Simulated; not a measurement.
All numbers below come from DFT PBE, scalar-relativistic, plane waves, PAW. All cells share a 420 eV cutoff and Γ-centred k meshes spaced about 0.3 Å⁻¹ or finer (0.25 for metals, 2π included). No spin polarisation in the final relaxations.

These are static total energies at zero pressure. All come from trial cells, and lower structures may exist.

**Question.** Which of these relaxed structures of B2Ru3 is the lowest in energy?
1.

```
B Ru
1.0
    -1.44923    2.50292    3.75619
     1.44923   -2.50292    3.75619
     1.44923    2.50292   -3.75619
B Ru
2 3
Cartesian
  1.4492 1.5958 0.0000
  0.0000 0.9071 3.7562
  0.0000 0.0000 0.0000
  0.0000 2.5029 1.3730
  1.4492 0.0000 2.3832
```

2.

```
B Ru
1.0
     2.82095    0.00000    0.00000
    -1.41048    2.44302    0.00000
     0.00000    0.00000   15.96911
B Ru
4 6
Direct
  0.00000 0.00000 0.34190
  0.00000 0.00000 0.15810
  0.00000 0.00000 0.84190
  0.00000 0.00000 0.65810
  0.33333 0.66667 0.42973
  0.33333 0.66667 0.25000
  0.33333 0.66667 0.07027
  0.66667 0.33333 0.75000
  0.66667 0.33333 0.92973
  0.66667 0.33333 0.57027
```

3.

```
B Ru
1.0
     1.40907    0.81353    8.02089
    -1.40907    0.81353    8.02089
     0.00000   -1.62705    8.02089
B Ru
2 3
Direct
  0.39532 0.39532 0.39532
  0.60468 0.60468 0.60468
  0.00000 0.00000 0.00000
  0.88019 0.88019 0.88019
  0.11981 0.11981 0.11981
```

4.

```
B Ru
1.0
     2.84497    0.00000    0.00000
    -1.42248    2.46382    0.00000
     0.00000    0.00000   15.62274
B Ru
4 6
Direct
  0.33333 0.66667 0.15677
  0.66667 0.33333 0.65677
  0.33333 0.66667 0.34323
  0.66667 0.33333 0.84323
  0.33333 0.66667 0.93144
  0.66667 0.33333 0.43144
  0.33333 0.66667 0.56856
  0.66667 0.33333 0.06856
  0.33333 0.66667 0.75000
  0.66667 0.33333 0.25000
```

**Answer.** 4. It has space group P6_3/mmc (No. 194); the next, 2, with space group P6_3/mmc (No. 194), lies 82 meV/atom higher. Counting B atoms around Ru (those within 1.25 times the shortest such distance or 1.15 times the sum of covalent radii, 1.27 where that leaves under three; a slash parts the counts of unlike sites), the lowest and the next both have Ru 3/6.

Cells relaxed within their symmetry can be saddle points. Some candidate types were left out of the draw beforehand, so a known form may be missing.

Time and hardware: 8 of the runs behind this (PBE cell relaxation; inputs of 5 to 10 atoms) took 16 s to 2.1 min of wall time each (median 70 s), on one thread of Intel Xeon Platinum 8259CL (Skylake/Cascade Lake). Launch command: `dft run input.yaml --threads 1 --pin off --max-ram 2560MiB --backend cpu --events-out ev --progress --plain --runs-dir out`. The hosts were shared, so the times are rough. The program was a development build.
